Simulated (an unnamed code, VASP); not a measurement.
**One calculation of InGa3N4, two programs**

```xyz
8
Lattice="-3.2319 0.0000 0.0000 0.0000 0.0000 -5.2504 0.0000 -5.5979 0.0000" Properties=species:S:1:pos:R:3 pbc="T T T"
In   -1.6160   -0.9330    0.0000
Ga    0.0000   -3.7319    0.0000
Ga   -3.2319   -1.8660   -2.6252
Ga   -1.6160   -4.6649   -2.6252
N    -1.6160   -0.9330   -3.2815
N     0.0000   -3.7319   -3.2815
N    -3.2319   -1.8660   -0.6563
N    -1.6160   -4.6649   -0.6563
```

The cell was built by a generator and needn't be a form met in nature.

Alike in both runs: task single point; functional PBEsol; k mesh 6 × 4 × 4; occupations gaussian, width 0.1 eV; no spin polarisation.

|  | VASP | unnamed code |
| --- | --- | --- |
| version | VASP 6.6.1 | unnamed code |
| potentials or method | VASP PAW PBE potentials, release 64 (In_d, Ga_d, N) | scalar-relativistic, plane waves, PAW |
| plane-wave cutoff (eV) | 520 | 420 |
| valence electrons in the cell | 72 | 72 |

|  | VASP | unnamed code | unnamed code less VASP |
| --- | --- | --- | --- |
| gap on the k mesh at the Fermi level (eV) | 1.16 | 1.16 | +0.008 |
| least direct gap on the mesh (eV) | 1.16 | 1.16 | +0.008 |
| pressure (GPa) | 10.5 | 10.4 | -0.13 |
| largest component of the traceless stress (GPa) | 1.22 | 1.16 | -0.063 |
| rms of the force components (eV/Å) | 1.274 | 1.267 | -0.0072 |

Atom by atom the forces differ by 0.007 eV/Å (rms over components).

Caveats: the PAW data sets were made with another functional, which shifts forces and pressure a little (VASP); spin-orbit coupling is left out, which moves the levels of the heavy elements. As with any semilocal functional, this PBEsol gap is likely too small.

How long it took:

- unnamed code: 9.2 s of wall time on 2 threads of an Arm Neoverse V1, started by `dft run input.yaml --threads 2 --pin off --max-ram 5120MiB --backend cpu --events-out ev --progress --plain --runs-dir out`.

Each time is that of a single run on a host shared with other jobs, which can slow it. A time includes anything else that the run computed. The unnamed code was a development build.
